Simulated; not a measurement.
Level of theory: DFT PBE, scalar-relativistic, plane waves, PAW. Settings: cutoff 420 eV, Γ-centred meshes spaced at most about 0.3 Å⁻¹, and about 0.25 Å⁻¹ or finer for metals (2π included), Gaussian smearing. No spin polarisation.

These are static total energies at zero pressure.

Two relaxed structures of NaSr2Sn3:

A.

Space group R-3m:H (No. 166). a = 6.467 Å, b = 6.467 Å, c = 15.194 Å, α = 90.00°, β = 90.00°, γ = 120.00°
```json
{"atom": "Na", "site": "3b", "symmetry": "-3m", "x": "0.3333", "y": "0.6667", "z": "0.1667"}
{"atom": "Sr", "site": "6c", "symmetry": "3m", "x": "0.3333", "y": "0.6667", "z": "0.7933"}
{"atom": "Sn", "site": "9e", "symmetry": ".2/m", "x": "0.1667", "y": "0.3333", "z": "0.3333"}
```

B.

Space group P-3m1 (No. 164). a = 5.616 Å, b = 5.616 Å, c = 6.935 Å, α = 90.00°, β = 90.00°, γ = 120.00°
```json
{"atom": "Na", "site": "1b", "symmetry": "-3m.", "x": "0.0000", "y": "0.0000", "z": "0.5000"}
{"atom": "Sr", "site": "2d", "symmetry": "3m.", "x": "0.3333", "y": "0.6667", "z": "0.8232"}
{"atom": "Sn", "site": "2d", "symmetry": "3m.", "x": "0.3333", "y": "0.6667", "z": "0.3368"}
{"atom": "Sn", "site": "1a", "symmetry": "-3m.", "x": "0.0000", "y": "0.0000", "z": "0.0000"}
```

**Question.** Which would you expect to be lower, and how large is the difference?

**Answer.** A is lower, by 27 meV/atom. A has space group R-3m (No. 166), 30.6 Å³/atom and no gap on its mesh; B has space group P-3m1 (No. 164), 31.6 Å³/atom and no gap. Counting all near atoms (those within 1.25 times the shortest distance at each site; a plus sign parts nearer from farther groups), A has Na 6+6, Sr 16, Sn 6+6 and B has Na 8+6, Sr 8+6, Sn 8+6. The denser one is the lower, and pressure would at first widen the difference. Both come from invented guesses.

For metals, differences of a few meV/atom aren't resolved. Cells relaxed within their symmetry can be saddle points.
